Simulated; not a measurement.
TaO2, 3 atoms in the cell. It takes space group R-3m (No. 166, trigonal). Conventional cell: a = 3.056 Å, b = 3.056 Å, c = 13.860 Å, α = 90.00°, β = 90.00°, γ = 120.00°. Ta (site symmetry -3m) is surrounded by 6 O at 2.09 Å. Around O (site symmetry 3m) lie 3 Ta at 2.09 Å. The cell was built by a generator and needn't be a form met in nature.

- Program: an electronic-structure code
- Task: single point
- Functional: PBE
- Potentials or basis: built-in PAW
- Cutoff: 420 eV (not typed: the program's choice for these potentials)
- k mesh: 7 × 7 × 7
- Occupations: gaussian, width 0.05 eV
- Spin: collinear spin, program default start
- Hubbard terms: Ta d U = 2 eV
- Hubbard projectors: ortho-atomic (the default)
- Double counting: fll (the default)

Potentials or basis: built-in PAW.

Launch:

```console
$ dft run input.yaml --threads 2 --pin off --max-ram 5632MiB --backend cpu --events-out ev --progress --plain --runs-dir out
```

Hardware: 2 threads of Arm Neoverse V1, on a shared host.

Task: Estimate the wall time of this run.

Result: Wall time 23 s on 2 threads of Arm Neoverse V1, with other jobs on the host, peak memory 0.6 GiB. Counts: scf iterations 19, plane waves 711, k points 44, bands 18.
